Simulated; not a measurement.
## Two states of MgCrF6

```
Cr F Mg
1.0
     4.88582   -0.00468    0.01336
    -2.44696    4.23942   -0.01883
     0.01419   -2.83680    4.27373
Cr F Mg
1 6 1
Direct
  0.02596 0.01174 0.01396
  0.25355 0.89995 0.76045
  0.86678 0.10489 0.76254
  0.65572 0.51984 0.75952
  0.76031 0.10010 0.25228
  0.15761 0.91003 0.25762
  0.34688 0.49867 0.24662
  0.51170 0.00947 0.50852
```

Level: r2SCAN, with U_eff = 4.38 eV on Cr d (all-electron-ortho-atomic projectors); 500 eV; 5×5×4 Γ-centred mesh; fermi-dirac occupations (width 0.1471 eV); the program, fixed geometry.

State A: no moments (no spin polarisation). State B: Cr1 up (collinear spin).

Problem. Which state is lower, and how do they differ?

Solution. State B is lower by 274.6 meV an atom at zero smearing; in free energy at this smearing B lies -273.9 meV an atom from A.

| state | free energy (meV/atom) | largest moment in a small sphere (μB) | net moment (μB/cell) | gap on mesh (eV) | pressure (GPa) | largest force (eV/Å) |
| --- | --- | --- | --- | --- | --- | --- |
| A | 273.9 | 0.00 | 0.00 | 1.55 | 12.3 | 2.52 |
| B | 0.0 | 1.63 | 2.00 | 1.96 | 12.9 | 2.74 |

Origin: a strained cell with displaced atoms, so it need not be a known compound. Caveats: an odd or shifted mesh can miss the band edges, so this level's true gap may be smaller; atoms or cell far from equilibrium.

Of two timed runs behind this (inputs of 8 atoms), the shorter needed 82 s of wall time and the longer 1.9 min, on one thread (processor not recorded). The program was a development build.
